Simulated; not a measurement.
Input

```yaml
crystal:
  lattice:
    - [2.2611230918, 0.0, 0.0]
    - [0.0, 2.2611230918, 0.0]
    - [0.0, 0.0, 2.2611230918]
  atoms:
    - { symbol: Ni, position: [0.0, 0.0, 0.0] }
hamiltonian:
  xc: r2scan
  pseudopotentials:
    kind: paw
    paw:
      Ni: "pseudopotentials/Ni.paw"
basis:
  ecutwfc: 500
  fft_grid_basis: typed
kpoints:
  mp_grid: { grid: [15, 15, 15], shift: [0, 0, 0] }
magnetization:
  spin_polarized: false
scf:
  occupations: { method: fermi_dirac, width: 0.1 }
  lower_state_search: "off"
output:
  stress: true
  write_density: true
  write_potential: true
  elf: true
  volumetric_format: npy
```

Terminal output

```
Engine: dft, x86_64-unknown-linux-gnu
Pseudopotentials: kind: paw
Pseudopotential: Ni, paw, valence charge 18, recommended cutoff 500 eV (meta_gga) 
Functional definition: r2SCAN
  parameter k0 = 0.174
  parameter k1 = 0.065
  parameter a1 = 4.9479
  exchange = r2scan_x(k0 = k0, k1 = k1, a1 = a1)
  correlation = r2scan_c
Crystal: 1 atoms, lattice volume = 11.560 Å³
Basis set: ecut = 500 eV, 257 PW (Γ), exchange–correlation on 72×72×72 points (64 copies of the dense FFT grid, shifted against one another)
Bands: 13, of which v1, the nominal top of the filled ones, is band 9 counted from 1 (8 counted from 0)
Symmetry: 48 space group operations
Space group: Pm-3m (ITA 221), of the structure as read, at distance tolerance 2.3e-5 Å
k-points: 120 of 3375
Non-local potential: Ni, projectors of the file, l = 0: 3, l = 1: 2, l = 2: 3, l = 3: 1
PAW form: soft (Blöchl's): semilocal exchange-correlation on the pseudo side does not see the compensation charge
PAW frozen core: Ni, regenerated for the run's functional (the file was generated under x = pbe(κ = 0.804, μ = 0.2195149727645171), c = pbe(β = 0.06672455060314922))
PAW one-centre angular grid: Ni, 590 points (default); XC on 160 Gauss nodes
Initial density: superposition of atomic densities (neutral atoms: chi_scale 0, normalization atom), corrected by the library's trained network
Initial wavefunctions: pseudopotential atomic-orbital guess
Functional: x = r2scan, c = r2scan; τ floored in thin density (d = 2e-4 eV/Å³)
SCF iter   1: F=-5844.473859 eV  HF=-5844.414501 eV  |F-HF|=5.94e-2  |Δ(HF+E_count)|=         —  Δρ=1.90e-2  dr2=2.14e-2  dr2_τ=3.77e-2  ethr=1.77e-3  ⟨swp⟩=5.2  Hψ=8561  notcnv=0
SCF iter   2: F=-5844.479028 eV  HF=-5844.482439 eV  |F-HF|=3.41e-3  |Δ(HF+E_count)|=   6.79e-2  Δρ=1.13e-2  dr2=8.72e-3  dr2_τ=4.59e-4  ethr=1.19e-4  ⟨swp⟩=2.5  Hψ=4347  notcnv=0
SCF iter   3: F=-5844.480681 eV  HF=-5844.480933 eV  |F-HF|=2.53e-4  |Δ(HF+E_count)|=   1.51e-3  Δρ=5.93e-3  dr2=2.41e-3  dr2_τ=7.66e-5  ethr=4.85e-5  ⟨swp⟩=2.2  Hψ=3046  notcnv=0
SCF iter   4: F=-5844.481317 eV  HF=-5844.481297 eV  |F-HF|=1.98e-5  |Δ(HF+E_count)|=   3.64e-4  Δρ=1.51e-3  dr2=1.41e-4  dr2_τ=1.30e-6  ethr=1.34e-5  ⟨swp⟩=1.1  Hψ=2089  notcnv=0
SCF iter   5: F=-5844.481311 eV  HF=-5844.481355 eV  |F-HF|=4.43e-5  |Δ(HF+E_count)|=   5.80e-5  Δρ=9.91e-4  dr2=6.89e-5  dr2_τ=2.57e-7  ethr=7.86e-7  ⟨swp⟩=1.2  Hψ=2085  notcnv=0
SCF iter   6: F=-5844.481349 eV  HF=-5844.481349 eV  |F-HF|=2.14e-7  |Δ(HF+E_count)|=   6.22e-6  Δρ=7.98e-5  dr2=5.84e-7  dr2_τ=5.86e-8  ethr=3.83e-7  ⟨swp⟩=2.4  Hψ=2199  notcnv=0
SCF iter   7: F=-5844.481348 eV  HF=-5844.481349 eV  |F-HF|=7.63e-7  |Δ(HF+E_count)|=   2.28e-7  Δρ=1.20e-4  dr2=1.00e-6  dr2_τ=4.35e-9  ethr=5.56e-10  ⟨swp⟩=10.2  Hψ=12032  notcnv=0
SCF iter   8: F=-5844.481349 eV  HF=-5844.481349 eV  |F-HF|=3.85e-8  |Δ(HF+E_count)|=   1.48e-7  Δρ=2.92e-5  dr2=6.15e-8  dr2_τ=2.41e-10  ethr=5.56e-10  ⟨swp⟩=7.0  Hψ=10017  notcnv=0
SCF 1 converged in 8 iterations: F = -5844.481349 eV  dr2 = 6.15e-8
SCF converged after 8 iterations
Free energy (F): -5844.481349 eV
Harris-Foulkes:  -5844.481349 eV  (|F-HF|=3.85e-8)
Internal energy: -5844.415535 eV  (E = F + TS)
E sigma→0 (E₀):  -5844.448442 eV
Entropy (-TS):   -0.065814 eV (-65.814 meV/atom)
Fermi energy:    16.552867 eV
--- Per-component energies (eV) ---
  E_band       = -330.215248
  E_kinetic    = 284.256613
  E_local      = -3655.325254  (includes V_loc(G=0)·N_el)
  E_nonlocal   = 644.664820
  E_hartree    = 1535.524624
  E_xc         = -78.223740
  E_vxc        = -116.087226  (∫ρ·V_xc dr)
  E_paw        = -1647.845875  (= ΣΔE_a)
  E_vpaw       = -567.375116  (= ΣTr[D̂ρ^β])
  E_aug_tail   = 0.000218  (compensation charges beyond the density's cutoff)
  E_vtau       = 8.621178  (kinetic-family band-sum trace: ∫τ·v_τ [+ j·A + Jᵃ·Aᵃ] dr)
  E_ewald      = -2927.166872
  E_core_change = -0.300069  (= ΣΔE_core)
  E_smearing   = -0.065814  (= −TS)
  E_closure    = 0.000000  (closes the sum)
  Σ components = -5844.481349   (vs F -5844.481349, Δ=0.00e0)
--- Stress (GPa, compression-positive) ---
        7.378246       0.000000       0.000000
        0.000000       7.378246       0.000000
        0.000000       0.000000       7.378246
  P = ⅓ Tr σ = 7.3782 GPa (73.782 kbar)
--- Band table (eV; the first three rows and the last of 120) ---
  k-point 0: bands = ["-90.0830", "-48.8317", "-48.8317", "-48.8317", "7.7964", "12.8047", "12.8047", "16.5902", "16.5902", "16.5902", "38.0124", "38.0124", "38.0124"]
  k-point 1: bands = ["-90.0814", "-48.8462", "-48.8305", "-48.8305", "7.9421", "12.8262", "12.8732", "16.5320", "16.5320", "16.5947", "36.0964", "38.2066", "38.2066"]
  k-point 2: bands = ["-90.0765", "-48.8872", "-48.8272", "-48.8272", "8.3707", "12.8879", "13.0726", "16.3706", "16.3706", "16.6078", "33.0591", "38.7843", "38.7843"]
  k-point 119: bands = ["-89.9682", "-49.0847", "-49.0843", "-49.0843", "13.0926", "13.1431", "13.1431", "17.5336", "17.5336", "28.8567", "29.7562", "29.7562", "31.3246"]
```

Command:

```sh
dft run input.yaml --threads 1 --pin off --max-ram 3584MiB --backend cpu --events-out ev --progress --plain --runs-dir out
```

On 1 thread of Intel(R) Xeon(R) Platinum 8259CL CPU @ 2.50GHz (Skylake/Cascade Lake) (shared host) this took about 8.2 s of wall time and 8.2 s of CPU time.
